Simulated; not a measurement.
Two free-standing sheets computed with an electronic-structure code: SnF2 (2H monolayer, relaxed with r2SCAN, a = 3.599 Å); ZrS2 (2H monolayer, relaxed with r2SCAN, a = 3.578 Å). These are one-electron levels of isolated sheets against the vacuum level; interface dipoles and quasiparticle corrections are left out. Computed values alone, no measurements; non-magnetic cells, some hypothetical.

| level | SnF2 valence top (eV) | SnF2 conduction bottom (eV) | ZrS2 valence top (eV) | ZrS2 conduction bottom (eV) |
| --- | --- | --- | --- | --- |
| PBE | -6.96 | -4.62 | -6.84 | -5.87 |
| r2SCAN | -7.14 | -4.61 | -7.16 | -5.89 |
| HSE06 | -7.66 | -4.51 | -7.55 | -5.75 |
| HSE06+SOC | -7.64 | -4.53 | -7.54 | -5.75 |
| PBE0 | -8.04 | -4.18 | -7.93 | -5.41 |

Work out the band offsets of the pair with HSE06+SOC.
Valence offset: -7.54 − (-7.64) = 0.10 eV, with ZrS2 on top. Conduction offset: |-4.53 − (-5.75)| = 1.22 eV, with ZrS2 lower.

Which type of alignment is that, and where do carriers collect?
Type I: both edges of ZrS2 lie inside the gap of SnF2, so electrons and holes collect in ZrS2. One offset is under 0.1 eV, so the type isn't safe. The levels disagree: PBE type I, r2SCAN type II, HSE06 type I, HSE06+SOC type I, PBE0 type I.

What is the lattice mismatch?
(3.578 − 3.599)/3.599 = -0.6 %, small enough for a commensurate stack with little strain.

Do the edges of ZrS2 straddle the water redox levels at pH 0, −4.44 and −5.67 eV?
The conduction bottom, -5.75 eV, lies 1.31 eV below H⁺/H₂, and the valence top, -7.54 eV, 1.87 eV below O₂/H₂O: no.

Only the levels marked +SOC include spin-orbit coupling.

Where an edge lies off the special points, it is a point of the mesh or the k point where a search put PBE's edge or least direct gap, reused for the other functionals, whose own edges may lie a little apart; PBE's own value is read along its path and can be a few hundredths of an eV high.

The meshes of the hybrids are coarse, so their gaps aren't converged to the digits shown.

Cost: 14 timed runs behind this (inputs of 3 atoms) took 6.2 s to 2 min of wall time each (median 32 s), on 2 threads of AMD EPYC 7R13 (Zen 3), plus one NVIDIA H100 GPU for 10 of the runs. For example: PBE band structure (2 runs), 6.2 to 6.6 s each on 2 threads; PBE0 single point (2 runs), 21 to 38 s each on one NVIDIA H100 GPU, with 2 threads; r2SCAN relaxation (2 runs), 21 to 40 s each on one NVIDIA H100 GPU, with 2 threads; PBE relaxation (2 runs), 28 s to 2 min each on one NVIDIA H100 GPU, with 2 threads. The times give a sense of scale, and aren't a controlled comparison. The hosts were shared with other jobs. The program was a development build.
